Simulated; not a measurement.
All numbers below come from an electronic-structure code, DFT PBE, scalar-relativistic, plane waves, PAW. Settings: cutoff 420 eV, Γ-centred meshes spaced at most about 0.3 Å⁻¹, and about 0.25 Å⁻¹ or finer for metals (2π included), Gaussian smearing. Spin is collinear.

These are static total energies at zero pressure.

Question: Which of these relaxed structures of Ti3RuO8 is the lowest in energy?
A.
(parallel moments up to 1.1 μB)
Space group R-3:H (No. 148). a = 6.898 Å, b = 6.898 Å, c = 8.592 Å, α = 90.00°, β = 90.00°, γ = 120.00°
```
atom  site  symmetry       x       y       z
  Ti    9d        -1  0.3333  0.1667  0.1667
  Ru    3b       -3. 0.3333  0.6667  0.1667
   O   18f         1  0.5597  0.6217  0.2818
   O    6c        3. 0.3333  0.6667  0.8228
```

B.
(parallel moments up to 1.0 μB)
Space group Cmmm (No. 65). a = 6.546 Å, b = 6.623 Å, c = 5.940 Å, α = 90.00°, β = 90.00°, γ = 90.00°
```
atom  site  symmetry       x       y       z
  Ti    4l       mm2  0.5000  0.0000  0.7478
  Ti    2d       mmm  0.0000  0.0000  0.5000
  Ru    2a       mmm  0.0000  0.0000  0.0000
   O    4g       2mm  0.3035  0.0000  0.0000
   O    4h       2mm  0.3053  0.0000  0.5000
   O    8n       m.. 0.5000  0.3016  0.7460
```

Answer: B. The other, A, lies 189 meV/atom higher. Counting O atoms around Ru and Ti (those within 1.25 times the shortest such distance or 1.15 times the sum of covalent radii, 1.27 where that leaves under three): B has Ti 6, Ru 6; A has Ti 6, Ru 6. Both come from invented guesses. Shaken at random and relaxed again, B came back.

The magnetic state reached may not be the lowest. Cells without such a test can be saddle points. Some candidate types were left out of the draw beforehand, so a known form may be missing.
